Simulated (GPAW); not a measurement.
# TiTe (Pm-3m) in GPAW: convergence with smearing function

Aim: find how far smearing function must go before the results for TiTe settle, at PBE. This setting moves, with any that are tied to it; all else stays.

All numbers are computed with GPAW 26.7.0; they aren't measurements. Logs are shortened: lines on timing, memory, paths and dates and some standing lists are left out, and cuts for length are marked. The log counts tension as positive stress, the text compression.

## Step 1: The crystal as given

The structure is cubic, space group Pm-3m (No. 221). The conventional cell has a = 3.631 Å, b = 3.631 Å, c = 3.631 Å, α = 90.00°, β = 90.00°, γ = 90.00°. Ti (site symmetry m-3m) has 8 Te at 3.14 Å as nearest neighbours. Around Te (site symmetry m-3m) lie 8 Ti at 3.14 Å.

The cell comes from a database or a generator and needn't be the stable form of this composition.

## Step 2: With smearing function fermi-dirac

The input, run.py:

```python
from ase.dft.bandgap import bandgap
from ase.io import read, write
from ase.units import GPa
from gpaw import GPAW, PW

atoms = read('TiTe.xyz')

calc = GPAW(mode=PW(600),
            xc='PBE',
            kpts={'size': (7, 7, 7), 'gamma': True},
            occupations={'name': 'fermi-dirac', 'width': 0.1},
            nbands=19,
            convergence={'density': 1e-05, 'energy': 1e-05},
            maxiter=100,
            txt='gpaw.txt')
atoms.calc = calc
energy = atoms.get_potential_energy()
forces = atoms.get_forces()
stress = atoms.get_stress()
calc.write('gs.gpw')
write('result.traj', atoms)
print(f'Energy: {energy:.6f} eV')
print('Forces (eV/A):')
print(forces.round(4))
print('Stress (GPa):', (stress / GPa).round(3))
print('Fermi level:', round(calc.get_fermi_level(), 4), 'eV')
print(f'Gap: {bandgap(calc)[0]:.4f} eV, direct: {bandgap(calc, direct=True)[0]:.4f} eV')
```

The input, TiTe.xyz:

```xyz
2
Lattice="3.6310931200 0.0000000000 0.0000000000 0.0000000000 3.6310931200 0.0000000000 0.0000000000 0.0000000000 3.6310931200" Properties=species:S:1:pos:R:3 pbc="T T T"
Ti     0.0000000000      0.0000000000      0.0000000000
Te     1.8155465600      1.8155465600      1.8155465600
```

Potentials or basis: GPAW PAW data sets (gpaw-data 1.2.1), pw.

Run with:

```console
OMP_NUM_THREADS=1 python run.py
```

gpaw.txt:

```text
__  _  _
 | _ |_)|_||  |
 |__||  | ||/\| - 26.7.0

Input parameters:
  mode=PW(ecut=600.0),
  convergence={'density': 1e-05, 'energy': 1e-05},
  kpts=MonkhorstPack(size=(7, 7, 7), gamma=True),
  maxiter=100,
  nbands=19,
  occupations=Occupations(name='fermi-dirac', width=0.1),
  xc=XC(name='PBE')

Diagonalizing LCAO Hamiltonian
Converting LCAO to pw mode
   .--------.
  /|        |
 * |        |
 | |   Te   |
 | .--------.
 |/        /
 Ti-------*

Atoms  # Å, Bohr magnetons
|   | symbol |        x |        y |        z |    initial magnetic moments |
|---|--------|----------|----------|----------|-----------------------------|
| 0 |     Ti | 0.000000 | 0.000000 | 0.000000 | ( 0.0000,  0.0000,  0.0000) |
| 1 |     Te | 1.815547 | 1.815547 | 1.815547 | ( 0.0000,  0.0000,  0.0000) |

Unit cell  # Å
| periodic |        x |        y |        z |  lengths |    angles |
|----------|----------|----------|----------|----------|-----------|
|      yes | 3.631093 | 0.000000 | 0.000000 | 3.631093 | 90.000000 |
|      yes | 0.000000 | 3.631093 | 0.000000 | 3.631093 | 90.000000 |
|      yes | 0.000000 | 0.000000 | 3.631093 | 3.631093 | 90.000000 |

Number of symmetries: 48
Symmetry operations  # r_c * U_cc + t_c -> r_c
|    | kind |            matrix            |
|----|------|------------------------------|
|  0 |  E   |  1, 0, 0,  0, 1, 0,  0, 0, 1 |
|  1 |  σ   |  1, 0, 0,  0, 1, 0,  0, 0,-1 |
|  2 |  σ   |  1, 0, 0,  0, 0, 1,  0, 1, 0 |
|  3 |  C4  |  1, 0, 0,  0, 0, 1,  0,-1, 0 |
|  4 |  C4  |  1, 0, 0,  0, 0,-1,  0, 1, 0 |
|  5 |  σ   |  1, 0, 0,  0, 0,-1,  0,-1, 0 |
|  6 |  σ   |  1, 0, 0,  0,-1, 0,  0, 0, 1 |
|  7 |  C2  |  1, 0, 0,  0,-1, 0,  0, 0,-1 |
|  8 |  σ   |  0, 1, 0,  1, 0, 0,  0, 0, 1 |
|  9 |  C2  |  0, 1, 0,  1, 0, 0,  0, 0,-1 |
| 10 |  C3  |  0, 1, 0,  0, 0, 1,  1, 0, 0 |
| 11 |  S6  |  0, 1, 0,  0, 0, 1, -1, 0, 0 |
| 12 |  S6  |  0, 1, 0,  0, 0,-1,  1, 0, 0 |
| 13 |  C3  |  0, 1, 0,  0, 0,-1, -1, 0, 0 |
| 14 |  C4  |  0, 1, 0, -1, 0, 0,  0, 0, 1 |
| 15 |  S4  |  0, 1, 0, -1, 0, 0,  0, 0,-1 |
| 16 |  C3  |  0, 0, 1,  1, 0, 0,  0, 1, 0 |
| 17 |  S6  |  0, 0, 1,  1, 0, 0,  0,-1, 0 |
| 18 |  σ   |  0, 0, 1,  0, 1, 0,  1, 0, 0 |
| 19 |  C4  |  0, 0, 1,  0, 1, 0, -1, 0, 0 |
| 20 |  C2  |  0, 0, 1,  0,-1, 0,  1, 0, 0 |
| 21 |  S4  |  0, 0, 1,  0,-1, 0, -1, 0, 0 |
| 22 |  S6  |  0, 0, 1, -1, 0, 0,  0, 1, 0 |
| 23 |  C3  |  0, 0, 1, -1, 0, 0,  0,-1, 0 |
| 24 |  S6  |  0, 0,-1,  1, 0, 0,  0, 1, 0 |
| 25 |  C3  |  0, 0,-1,  1, 0, 0,  0,-1, 0 |
| 26 |  C4  |  0, 0,-1,  0, 1, 0,  1, 0, 0 |
| 27 |  σ   |  0, 0,-1,  0, 1, 0, -1, 0, 0 |
| 28 |  S4  |  0, 0,-1,  0,-1, 0,  1, 0, 0 |
| 29 |  C2  |  0, 0,-1,  0,-1, 0, -1, 0, 0 |
| 30 |  C3  |  0, 0,-1, -1, 0, 0,  0, 1, 0 |
| 31 |  S6  |  0, 0,-1, -1, 0, 0,  0,-1, 0 |
| 32 |  C4  |  0,-1, 0,  1, 0, 0,  0, 0, 1 |
| 33 |  S4  |  0,-1, 0,  1, 0, 0,  0, 0,-1 |
| 34 |  S6  |  0,-1, 0,  0, 0, 1,  1, 0, 0 |
| 35 |  C3  |  0,-1, 0,  0, 0, 1, -1, 0, 0 |
| 36 |  C3  |  0,-1, 0,  0, 0,-1,  1, 0, 0 |
| 37 |  S6  |  0,-1, 0,  0, 0,-1, -1, 0, 0 |
| 38 |  σ   |  0,-1, 0, -1, 0, 0,  0, 0, 1 |
| 39 |  C2  |  0,-1, 0, -1, 0, 0,  0, 0,-1 |
| 40 |  σ   | -1, 0, 0,  0, 1, 0,  0, 0, 1 |
| 41 |  C2  | -1, 0, 0,  0, 1, 0,  0, 0,-1 |
| 42 |  C2  | -1, 0, 0,  0, 0, 1,  0, 1, 0 |
| 43 |  S4  | -1, 0, 0,  0, 0, 1,  0,-1, 0 |
| 44 |  S4  | -1, 0, 0,  0, 0,-1,  0, 1, 0 |
| 45 |  C2  | -1, 0, 0,  0, 0,-1,  0,-1, 0 |
| 46 |  C2  | -1, 0, 0,  0,-1, 0,  0, 0, 1 |
| 47 |  i   | -1, 0, 0,  0,-1, 0,  0, 0,-1 |

BZ-sampling:
  Number of BZ points: 343
  Number of IBZ points: 20

  Monkhorst-Pack size: [7, 7, 7]
  Monkhorst-Pack shift: [0, 0, 0]

K-points  # in reciprocal-cell coordinates
|     |                                coordinates |     weight |
|-----|--------------------------------------------|------------|
|   0 | (  0.00000000,   0.00000000,   0.00000000) | 0.00291545 |
|   1 | (  0.14285714,   0.00000000,   0.00000000) | 0.01749271 |
|   2 | (  0.14285714,   0.14285714,   0.00000000) | 0.03498542 |
|   3 | (  0.14285714,   0.14285714,   0.14285714) | 0.02332362 |
|   4 | (  0.28571429,   0.00000000,   0.00000000) | 0.01749271 |
|   5 | (  0.28571429,   0.14285714,   0.00000000) | 0.06997085 |
|   6 | (  0.28571429,   0.14285714,   0.14285714) | 0.06997085 |
|   7 | (  0.28571429,   0.28571429,   0.00000000) | 0.03498542 |
|   8 | (  0.28571429,   0.28571429,   0.14285714) | 0.06997085 |
|   9 | (  0.28571429,   0.28571429,   0.28571429) | 0.02332362 |
| ... |                                            |            |
|  19 | (  0.42857143,   0.42857143,   0.42857143) | 0.02332362 |

Plane wave coefficients: 1608
Cutoff: 600.0 eV

Spin-components: 1 (collinear spins)
Bands:           19
Projectors:      11
Spin-degeneracy: 2
Datatype:        complex128

Parallelization:
  kpt:    1
  domain: 1
  band:   1

Density:
  Valence electrons: 18.0
  Components: 1
  Grid points: [21 21 21]
  Charge: 0.0  # |e|

Potential:
  Grid points: [21 21 21]

species:
  Ti:
    name:    Titanium
    Z:       22.0
    valence: 12
    core:    10
    charge:  0.0  # [|e|]
    compensation charges:
      type: gauss
      rc: 0.38  # [Å]
      lmax: 2
    cutoffs:
      filter: 2.23  # [Å]
      core: 1.02  # [Å]
    projectors
    | kind |    occ | energy [eV] | rcut [Å] |
    |------|--------|-------------|----------|
    |   3s |  2.000 |     -62.623 |    1.270 |
    |   4s |  2.000 |      -4.466 |    1.270 |
    |   3p |  6.000 |     -38.862 |    1.058 |
    |   4p |  0.000 |      -1.466 |    1.058 |
    |   3d |  2.000 |      -4.258 |    1.058 |
    |    d |        |      22.953 |    1.058 |

    Using partial waves for Ti as LCAO basis

  Te:
    name:    Tellurium
    Z:       52.0
    valence: 6
    core:    46
    charge:  0.0  # [|e|]
    compensation charges:
      type: gauss
      rc: 0.36  # [Å]
      lmax: 2
    cutoffs:
      filter: 2.09  # [Å]
      core: 3.17  # [Å]
    projectors
    | kind |    occ | energy [eV] | rcut [Å] |
    |------|--------|-------------|----------|
    |   5s |  2.000 |     -15.089 |    1.180 |
    |   5p |  4.000 |      -5.955 |    1.196 |
    |    s |        |      12.123 |    1.180 |
    |    p |        |      21.256 |    1.196 |
    |    d |        |       0.000 |    1.238 |

    Using partial waves for Te as LCAO basis

Reference energy: -208014.697716  # eV

eigensolver:
  PPCG
  Converge bands: occupied
  niter=2

density mixing:
  MSR1-Mixer
  Pratt-step length: 0.05
  Maximum mixing coefficient: 0.75
  Old densities: 10
  SVD Regularization: 0.005
  Good broyden scale: 1.0
  Trust region scale: 1.0
  Backstep threshold: 4.0
  History deletion threshold: 6.0
  Fourier metric: weight=20.0, sigma=0.015

occupation numbers:
  Fermi-Dirac:
    width: 0.1000  # eV

poisson solver:
  ecut: 4800.0  # eV

xc functional:
  name: PBE with 2 nearest neighbor stencil

convergence criteria:
- Maximum integral of absolute [dens]ity change: 1e-05 electrons / valence electron
- Maximum [total energy] change in last 3 cyles: 1e-05 eV / valence electron
- Maximum integral of absolute [eigenst]ate change: 4e-08 eV^2 / valence electron
maximum number of iterations: 100

SCF iterations
|iter     | |      energy | eigst |  dens |
|---------|-|-------------|-------|-------|
|iter:   1| |  -10.454995 | -0.07 |       |
|iter:   2| |  -10.450040 | -2.60 | -1.42 |
|iter:   3| |  -10.434459 | -2.57 | -1.46 |
|iter:   4| |  -10.431430 | -2.74 | -1.82 |
|iter:   5| |  -10.432383 | -3.65 | -2.23 |
|iter:   6| |  -10.432585 | -4.39 | -2.58 |
|iter:   7| |  -10.432597 | -6.50 | -3.67 |
|iter:   8| |  -10.432598c| -7.28 | -4.08 |
|iter:   9| |  -10.432598c| -8.57c| -5.34c|

Converged in 9 steps
Energy contributions relative to reference atoms: (reference = -208014.697716)

Energy contributions:
  Kinetic:           0.263095
  Coulomb:          -1.119266
  Zero:              0.082554
  External:          0.000000
  Xc:               -9.625116
  Entropy:          -0.067731
  Spinorbit:         0.000000
  ----------------------------
  Free energy:     -10.466464
  Extrapolated:    -10.432598

dipole moment: (-11.500475, -11.500475, -11.500475)  # |e|*Ang

Fermi level: 8.034
Eigenvalues  # (at kpt = [0.000, 0.000, 0.000])
| band index |      eig [eV] | occ [0-2] |
|------------|---------------|-----------|
|          0 |       -49.594 |     2.000 |
|        ... |               |           |
|          2 |       -25.830 |     2.000 |
|          3 |       -25.830 |     2.000 |
|          4 |        -4.943 |     2.000 |
|          5 |         6.930 |     2.000 |
|          6 |         6.930 |     2.000 |
|          7 |         6.930 |     2.000 |
[... 9 lines left out ...]
|         17 |        20.457 |     0.000 |
|         18 |        20.457 |     0.000 |

No gap
No difference between direct/indirect transitions

Forces  # eV/Ang
|       x |       y |       z |
|---------|---------|---------|
| 0.00000 | 0.00000 | 0.00000 |  # Ti   0
| 0.00000 | 0.00000 | 0.00000 |  # Te   1

Stress tensor  # eV/Ang^3
|         x |         y |        z |
|-----------|-----------|----------|
|  0.071202 | -0.000000 | 0.000000 |
| -0.000000 |  0.071202 | 0.000000 |
|  0.000000 |  0.000000 | 0.071202 |

# Writing to gs.gpw (mode='')
```

Wall time 12 s (1 thread of Arm Neoverse V1, shared host); peak memory 0.15 GiB.

What came out:

```
Free energy            : -10.4665 eV
Pressure               : -11.4 GPa
Band gap on the k mesh : none (metal or under the smearing width)
```

## Step 3: With smearing function gaussian

run.py, as its differences from that of step 2:

```diff
@@ -10,3 +10,3 @@
             kpts={'size': (7, 7, 7), 'gamma': True},
-            occupations={'name': 'fermi-dirac', 'width': 0.1},
+            occupations={'name': 'methfessel-paxton', 'order': 0, 'width': 0.1},
             nbands=19,
```

TiTe.xyz is that of step 2.

Potentials or basis: GPAW PAW data sets (gpaw-data 1.2.1), pw.

Run with:

```console
OMP_NUM_THREADS=1 python run.py
```

Run time: 12 s. Hardware: 1 thread of Arm Neoverse V1, shared host; peak memory 0.15 GiB.

The run converged. Its results:

| Property | Result |
| --- | --- |
| Free energy | -10.4398 eV |
| Pressure | -11.5 GPa |
| Band gap on the k mesh | none (metal or under the smearing width) |

## Step 4: With smearing function marzari-vanderbilt

run.py, as its differences from that of step 3:

```diff
@@ -10,3 +10,3 @@
             kpts={'size': (7, 7, 7), 'gamma': True},
-            occupations={'name': 'methfessel-paxton', 'order': 0, 'width': 0.1},
+            occupations={'name': 'marzari-vanderbilt', 'width': 0.1},
             nbands=19,
```

TiTe.xyz is that of step 3.

Run with:

```console
OMP_NUM_THREADS=1 python run.py
```

Wall time 12 s (1 thread of Arm Neoverse V1, shared host); peak memory 0.14 GiB.

The run converged. Its results:

```yaml
Free_energy: -10.4347 eV
Pressure: -11.5 GPa
Band_gap_on_the_k_mesh: none (metal or under the smearing width)
```

## Step 5: With smearing function methfessel-paxton

run.py, as its differences from that of step 4:

```diff
@@ -10,3 +10,3 @@
             kpts={'size': (7, 7, 7), 'gamma': True},
-            occupations={'name': 'marzari-vanderbilt', 'width': 0.1},
+            occupations={'name': 'methfessel-paxton', 'width': 0.1, 'order': 1},
             nbands=19,
```

TiTe.xyz is that of step 4.

Run with:

```console
OMP_NUM_THREADS=1 python run.py
```

Wall time 12 s (1 thread of Arm Neoverse V1, shared host); peak memory 0.14 GiB.

Results (log left out):

```yaml
Free_energy: -10.4342 eV
Pressure: -11.5 GPa
Band_gap_on_the_k_mesh: none (metal or under the smearing width)
```

## Step 6: With smearing function tetrahedron-method

run.py, as its differences from that of step 5:

```diff
@@ -10,3 +10,3 @@
             kpts={'size': (7, 7, 7), 'gamma': True},
-            occupations={'name': 'methfessel-paxton', 'width': 0.1, 'order': 1},
+            occupations={'name': 'tetrahedron-method'},
             nbands=19,
```

TiTe.xyz is that of step 5.

Potentials or basis: GPAW PAW data sets (gpaw-data 1.2.1), pw.

Run with:

```console
OMP_NUM_THREADS=1 python run.py
```

Wall time 12 s (1 thread of Arm Neoverse V1, shared host); peak memory 0.15 GiB.

The run converged. Its results:

- Free energy: -10.4082 eV
- Pressure: -11.4 GPa
- Band gap on the k mesh: none (metal or under the smearing width)

## Step 7: With smearing function improved-tetrahedron-method

run.py, as its differences from that of step 6:

```diff
@@ -10,3 +10,3 @@
             kpts={'size': (7, 7, 7), 'gamma': True},
-            occupations={'name': 'tetrahedron-method'},
+            occupations={'name': 'improved-tetrahedron-method'},
             nbands=19,
```

TiTe.xyz is that of step 6.

Run with:

```console
OMP_NUM_THREADS=1 python run.py
```

Wall time 12 s (1 thread of Arm Neoverse V1, shared host); peak memory 0.15 GiB.

The run converged. Its results:

```
Free energy            : -10.4341 eV
Pressure               : -11.5 GPa
Band gap on the k mesh : none (metal or under the smearing width)
```

## Step 8: With smearing function fixed

run.py, as its differences from that of step 7:

```diff
@@ -10,3 +10,3 @@
             kpts={'size': (7, 7, 7), 'gamma': True},
-            occupations={'name': 'improved-tetrahedron-method'},
+            occupations={'width': 0.0},
             nbands=19,
```

TiTe.xyz is that of step 7.

Run with:

```console
OMP_NUM_THREADS=1 python run.py
```

It took 12 s on 1 thread of Arm Neoverse V1, shared host; peak memory 0.14 GiB.

The run converged. Its results:

```
Free energy            : -10.4316 eV
Pressure               : -11.5 GPa
Band gap on the k mesh : none (metal or under the smearing width)
```

## Step 9: Result

```csv
smearing function,"energy less the tightest run, at zero smearing (meV/atom)",pressure (GPa),SCF cycles,CPU time (s),peak memory (GiB)
fermi-dirac,-0.49,-11.41,9,12,0.15
gaussian,-1.29,-11.53,9,12,0.15
marzari-vanderbilt,-1.56,-11.53,9,12,0.14
methfessel-paxton,-0.65,-11.53,9,12,0.14
tetrahedron-method,11.71,-11.45,9,12,0.15
improved-tetrahedron-method,-1.25,-11.55,9,12,0.15
fixed,0.00,-11.50,9,12,0.14
```

Against the tightest run, the pressure stays within 0.1 GPa from fermi-dirac on. Not settled before the last step: the energy (to 1 meV/atom). Narrower smearing needs a denser k mesh, so at a fixed mesh the narrowest width isn't the most accurate. The tightest run that finished is the yardstick and may itself not be fully converged.
